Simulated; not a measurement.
# Sn4Pt: the cost of one run

Method: DFT PBEsol, scalar-relativistic, plane waves, PAW.

## (1) The structure to begin with

Symmetry: Ccce, No. 68, orthorhombic system. The conventional cell has a = 6.426 Å, b = 11.381 Å, c = 6.397 Å, α = 90.00°, β = 90.00°, γ = 90.00°. Sn (site symmetry 1) has 2 Pt at 2.76 to 2.77 Å and 3 Sn at 3.01 to 3.17 Å as nearest neighbours. Pt (site symmetry 222) has 8 Sn at 2.76 to 2.77 Å as nearest neighbours.

As a file:

```
CELL_PARAMETERS angstrom
3.21300 -5.69050 0.00000
3.21300 5.69050 0.00000
0.00000 0.00000 6.39700
ATOMIC_POSITIONS crystal
Sn 0.20200 0.45200 0.17300
Sn 0.54800 0.79800 0.82700
Sn 0.70200 0.95200 0.32700
Sn 0.04800 0.29800 0.67300
Sn 0.29800 0.04800 0.32700
Sn 0.95200 0.70200 0.67300
Sn 0.79800 0.54800 0.17300
Sn 0.45200 0.20200 0.82700
Pt 0.00000 0.00000 0.00000
Pt 0.50000 0.50000 0.50000
```

Source of the structure: the Crystallography Open Database.

(A quick probe on a coarse mesh, which set the mesh and smearing, is not shown.)

## (3) Full relaxation

Input file input.yaml:

```yaml
crystal:
  lattice:
    - [3.213, -5.6905, 0.0]
    - [3.213, 5.6905, 0.0]
    - [0.0, 0.0, 6.397]
  atoms:
    - { symbol: Sn, position: [0.202, 0.452, 0.173] }
    - { symbol: Sn, position: [0.548, 0.798, 0.827] }
    - { symbol: Sn, position: [0.702, 0.952, 0.327] }
    - { symbol: Sn, position: [0.048, 0.298, 0.673] }
    - { symbol: Sn, position: [0.298, 0.048, 0.327] }
    - { symbol: Sn, position: [0.952, 0.702, 0.673] }
    - { symbol: Sn, position: [0.798, 0.548, 0.173] }
    - { symbol: Sn, position: [0.452, 0.202, 0.827] }
    - { symbol: Pt, position: [0.0, 0.0, 0.0] }
    - { symbol: Pt, position: [0.5, 0.5, 0.5] }
basis:
  ecutwfc: 420
kpoints:
  mp_grid: { grid: [6, 6, 6] }
hamiltonian:
  xc: pbesol
scf:
  occupations: { method: gaussian, width: 0.1 }
output:
  forces: true
  stress: true
  eigenvalues: true
relax:
  adjacent_minimum: "off"
  f_tol: 0.005
  max_steps: 80
  cell: { stress_tol: 0.05 }
```

Started as:

```console
> dft run input.yaml --threads 4 --pin off --max-ram 10240MiB --backend cpu --events-out ev --progress --plain --runs-dir out
```

Q: Estimate wall time and peak memory on 4 threads of Arm Neoverse N1, shared host.

About 3.5 min, with a peak of 1.3 GiB.
